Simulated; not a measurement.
# LuTe in the rocksalt structure

**The experiment.** The Crystallography Open Database holds a cell as deposited of cubic LuTe (space group Fm-3m), temperature not stated (1964): a = 5.961 Å, 26.48 Å³/atom.

Level of theory: DFT, PBE, scalar-relativistic, no spin polarisation; plane waves to 420 eV with PAW datasets, 10×10×10 k-mesh, Gaussian smearing of 0.05 eV. The datasets are the program's generated set soft_2.

```
Lu Te
1.0
     0.00000    3.02292    3.02292
     3.02292    0.00000    3.02292
     3.02292    3.02292    0.00000
Lu Te
1 1
Direct
  0.50000 0.50000 0.50000
  0.00000 0.00000 0.00000
```

The start was a prototype's sites filled with these elements; the Crystallography Open Database holds the compound in this structure.

The geometry was relaxed with PBE and stays fixed; the gap of the first row includes a band path, the others are on their meshes. A negative pressure means that the level wants a smaller cell.

```json
{"level": "PBE", "k-mesh": "10×10×10", "gap (eV)": "metal", "P (GPa)": "0.0", "f electrons (Löwdin)": "13.99", "rough cost (core-min)": "–"}
```

Problem. What do the gap and the pressure become under r²SCAN (10×10×10, 500 eV)?

Solution. Gap zero (metallic), pressure -1.0 GPa; cost of the order of 6 core-seconds.

Problem. And under PBEsol (10×10×10): gap, pressure?

Solution. Gap zero (metallic), pressure -3.1 GPa; cost about 2.7 core-seconds.

Problem. And under LDA (10×10×10): gap, pressure?

Solution. Gap zero (metallic), pressure -5.2 GPa; cost roughly 3 core-seconds.

Problem. Give the gap and the pressure for PBE with spin–orbit coupling (10×10×10).

Solution. Gap zero (metallic), pressure -0.1 GPa; cost about 18 core-seconds.

**Why the levels differ.**

To first order a pressure P at this geometry moves the equilibrium volume by ΔV/V ≈ P/B0, with B0 = 64 GPa from PBE's equation of state: r²SCAN −0.96/63.7 = −1.5 %, about 27.2 Å³/atom; PBEsol −3.08/63.7 = −4.8 %, about 26.3 Å³/atom; LDA −5.16/63.7 = −8.1 %, about 25.4 Å³/atom (from 27.62). These are estimates, not relaxations, and those over 6 % overshoot where the cell shrinks, since it stiffens.

The database's cell has 26.48 Å³/atom; among these estimates PBEsol comes closest.

The pressures rise from LDA over PBEsol to PBE. The gradient terms favour an uneven density and so weaken the binding; PBEsol's are smaller than PBE's, and LDA has none.

**Comparison.** The computed cell (6.046 Å, 27.62 Å³/atom) differs from the database's by +4.3 % in volume, about +1.4 % in length. PBE usually overestimates volumes by a few per cent.

The cell is a metal with an odd number of electrons, and spin polarisation wasn't tried.

Pressures are a third of the stress tensor's trace; costs are rough, on shared cores (Intel(R) Xeon(R) 6975P-C (Granite Rapids)).

LuTe is metallic at every level, as electron counting predicts. Lutetium is trivalent beneath a closed 4f shell, and the Löwdin count of 13.99 fits that picture. Telluride takes up only two of the three valence electrons, so the third remains in a conduction band of mainly Lu 5d character. With an odd number of electrons per primitive cell and paired spins, a band must stay partly filled, so the agreement on a zero gap is no independent test of the functionals.

Spin-orbit coupling hardly changes the pressure, although both elements are heavy. The splitting of filled or nearly filled shells largely cancels in the total energy, so it can reshape the bands without much effect on the bond length.

PBEsol's estimated volume lies slightly below the measured one, the side on which a static lattice should fall, since zero-point motion and thermal expansion usually enlarge the real crystal. The results don't establish whether rocksalt is favoured over other structures of the same composition.
